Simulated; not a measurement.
Energy, volume and coordination in Si₂Cl

Level of theory: DFT PBE, scalar-relativistic, plane waves, PAW. Settings: cutoff 420 eV, Γ-centred meshes spaced at most about 0.3 Å⁻¹, and about 0.25 Å⁻¹ or finer for metals (2π included), Gaussian smearing. No spin polarisation.

All energies are static (0 K, no zero-point motion). Rows are sorted by volume; energies count from the lowest form computed. Coordination counts Cl atoms around Si (those within 1.25 times the shortest such distance or 1.15 times the sum of covalent radii, 1.27 where that leaves under three; a plus sign parts nearer from farther groups; the shortest distance is added where it exceeds 1.18 times the sum of covalent radii; a slash parts the counts of unlike sites). The table shows 5 of 9 forms computed.

| row | form | source | atoms | coordination | V (Å³/atom) | gap on mesh (eV) | ΔE (meV/atom) |
| --- | --- | --- | --- | --- | --- | --- | --- |
| 1 | Fd-3m | invented | 6 | Si 6 from 3.1 Å | 18.1 | 0 | 622 |
| 2 | P4/mmm | invented | 3 | Si 4 from 2.5 Å/8 from 3.6 Å | 21.6 | 0 | 746 |
| 3 | P6/mmm | invented | 3 | Si 6 from 3.3 Å | 21.6 | 0 | ? |
| 4 | R-3m | invented | 3 | Si 1 | 23.9 | 0 | 0 |
| 5 | P3m1 | invented | 3 | Si 1/3+3 from 4.0 Å | 25.2 | 0 | 141 |

The cell of row 3:

```cif
data_structure
_symmetry_space_group_name_H-M 'P6/mmm'
_symmetry_Int_Tables_number 191
_cell_length_a 3.9758
_cell_length_b 3.9758
_cell_length_c 4.7369
_cell_angle_alpha 90.000
_cell_angle_beta 90.000
_cell_angle_gamma 120.000
_cell_volume 64.85
loop_
_atom_site_label
_atom_site_type_symbol
_atom_site_symmetry_multiplicity
_atom_site_Wyckoff_symbol
_atom_site_fract_x
_atom_site_fract_y
_atom_site_fract_z
_atom_site_occupancy
Si1 Si 2 d 0.33333 0.66667 0.50000 1
Cl1 Cl 1 a 0.00000 0.00000 0.00000 1
```

**Question.** How far above the lowest form does the open row lie?

**Answer.** 0.32 eV/atom, which puts it above row 5 and below row 1. Counting Cl atoms around Si, row 3 has Si 6 from 3.3 Å and the lowest form (row 4) has Si 1. Row 3 and the lowest form (row 4) both hold Si–Si nets.

An observed structure of this formula, if there is one, may be missing.

Weakly bound directions are ill-defined at this level, which has no dispersion term (P3m1, P6/mmm), and this can change margins and order among such cells. In R-3m, P3m1, P6/mmm, P4/mmm an odd number of electrons in the primitive cell allows no gap without spin; a larger cell or a magnetic state could open one. Cells relaxed within their symmetry can be saddle points. Some structure types and database cells were kept out of the candidates from the start, so a known form may be missing.
